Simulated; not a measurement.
## LaS in the CsCl-type structure

The computed numbers are results of PBE, scalar-relativistic (no spin polarisation) in a plane-wave PAW code at 420 eV, Γ-centred 10×10×10 mesh, 0.05 eV Gaussian smearing. The datasets are the program's generated set soft_2.

```xyz
2
Lattice="3.5779 0.0000 0.0000 0.0000 3.5779 0.0000 0.0000 0.0000 3.5779" Properties=species:S:1:pos:R:3 pbc="T T T"
La    0.0000    0.0000    0.0000
S     1.7889    1.7889    1.7889
```

The start was a prototype's sites filled with these elements. The Crystallography Open Database lists the compound in space group Fm-3m (rock salt), so this is a trial structure.

The cell has space group Pm-3m (read at 0.01 Å). In it the stress is 0.00, 0.00, 0.00, 0.00, 0.00, 0.00 GPa and the largest force component 0.000 eV/Å. Each change below starts from this cell, without further relaxation. Stress is in GPa, positive in compression, in the order xx, yy, zz, yz, xz, xy; energies are counted from the cell above and are free energies with the smearing's entropy, which match forces and stress in a metal.

Problem. What happens when atom 1 (La) is moved by 0.20 Å along y?

Solution. The energy changes by 57.9 meV per cell, and the force on it along the shift is -0.573 eV/Å (−F/u = 2.86 eV/Å²). Stress: 1.27, 0.46, 1.27, 0.00, 0.00, 0.00.
| atom | Fx (eV/Å) | Fy | Fz |
| --- | --- | --- | --- |
| La1 | 0.000 | -0.573 | 0.000 |
| S2 | 0.000 | 0.573 | 0.000 |
In a harmonic crystal the energy would rise by −½F·u = ½ × 2.86 × 0.20² eV = 57.3 meV, which matches.

Problem. One atom was moved along a Cartesian axis, and these forces appeared. Which atom, and about how far?
```
atom  Fx (eV/Å)     Fy      Fz
 La1      0.000  0.000   0.234
  S2      0.000  0.000  -0.234
```

Solution. Atom 2 (S) is moved by 0.08 Å along z; the energy changes by 9.4 meV per cell. Moving the other atom the opposite way is the same thing.

Problem. A single strain component, atoms carried along, gave the stress 1.04, 1.04, 2.88, 0.00, 0.00, 0.00. Which component, and about how large?

Solution. An engineering strain of -2 % in zz; the energy changes by 7.8 meV per cell.

Problem. What stress follows from an engineering strain of 1 % in xz, atoms carried along?

Solution. 0.01, 0.03, 0.01, 0.00, -0.24, 0.00 GPa; the energy changes by 0.3 meV per cell.
The change of the stress over the strain gives a clamped-atom stiffness of about 24 GPa for this component.

Problem. All atoms and the cell are disturbed at random:
```
CELL_PARAMETERS angstrom
3.54317 0.00027 -0.01091
0.00027 3.59681 0.01658
-0.01091 0.01658 3.61433
ATOMIC_POSITIONS crystal
La 0.93181 0.99990 0.99632
S 0.56819 0.50010 0.50368
```
Give the energy change, the stress and the forces.

Solution. 326.2 meV per cell; stress 3.83, 6.00, 5.52, -0.63, 0.82, -0.02 GPa.
```
atom  Fx (eV/Å)      Fy      Fz
 La1      1.212  -0.006   0.190
  S2     -1.212   0.006  -0.190
```

Problem. All atoms and the cell are disturbed at random:
```xyz
2
Lattice="3.5654 0.0047 -0.0570 0.0047 3.6126 0.0205 -0.0570 0.0205 3.5870" Properties=species:S:1:pos:R:3 pbc="T T T"
La   -0.0073   -0.0234   -0.0143
S     1.7638    1.8423    1.7896
```
Give the energy change, the stress and the forces.

Solution. 10.2 meV per cell; stress 0.07, -0.97, -0.48, -0.25, 0.82, -0.10 GPa.
| atom | Fx (eV/Å) | Fy | Fz |
| --- | --- | --- | --- |
| La1 | 0.055 | 0.128 | 0.080 |
| S2 | -0.055 | -0.128 | -0.080 |

No spin–orbit coupling, a notable omission for heavy elements. The cell is a metal with an odd number of electrons, and spin polarisation wasn't tried.

Time and hardware: 7 timed runs behind this (PBE single point; inputs of 2 atoms) needed 2.2 to 17 s of wall time each (median 5.1 s), on 2 threads of Arm Neoverse V1. Launch command: `dft run input.yaml --threads 2 --pin off --max-ram 2662MiB --backend cpu --events-out ev --progress --plain --runs-dir out`. The hosts were shared, so the times are rough. The program was a development build.
